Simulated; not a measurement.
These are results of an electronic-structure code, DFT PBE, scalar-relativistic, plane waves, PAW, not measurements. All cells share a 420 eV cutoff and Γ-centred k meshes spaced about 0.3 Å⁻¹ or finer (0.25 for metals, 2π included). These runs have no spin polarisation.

A search over trial structures of Zn₃CuS₄ gave this relaxed cell.

```
Zn Cu S
1.0
     5.38793    0.00000    0.00000
     0.00000    5.38793    0.00000
     0.00000    0.00000    5.38793
Zn Cu S
3 1 4
Direct
  0.50000 0.50000 0.00000
  0.50000 0.00000 0.50000
  0.00000 0.50000 0.50000
  0.00000 0.00000 0.00000
  0.75400 0.75400 0.24600
  0.75400 0.24600 0.75400
  0.24600 0.75400 0.75400
  0.24600 0.24600 0.24600
```

Task: Does it survive phonon and random-displacement tests?

Result: As far as tested, yes. The phonons at Γ show no imaginary mode. (Phonon run: 6×6×6 k mesh, Gaussian smearing of 0.10 eV.) After random moves of the atoms it relaxes back. Other q points weren't tested. The optical modes at Γ run from 91 to 305 cm⁻¹. Zn has 4 S at 2.35 Å; around Cu lie 4 S at 2.30 Å; S has 1 Cu at 2.30 Å and 3 Zn at 2.35 Å.

An odd number of electrons in the primitive cell allows no gap without spin; a larger cell or a magnetic state could open one. The cell is a metal run without spin; a magnetic state may lie lower. No Hubbard U is applied to the 3d shell of Cu. Phonons of metals hang on the k mesh and the smearing.

Wall-clock times, where recorded: PBE cell relaxation (8 atoms), 46 s on one thread; PBE phonon run, 2.1 min on 3 threads. They ran on Intel Xeon Platinum 8375C (Ice Lake). Launch command of the longer: `dft run input.yaml --threads 3 --pin off --max-ram 7680MiB --backend cpu --events-out ev --progress --plain --runs-dir out`. Each time covers all that its run computed. The hosts were shared, so the times are rough. The program was a development build.
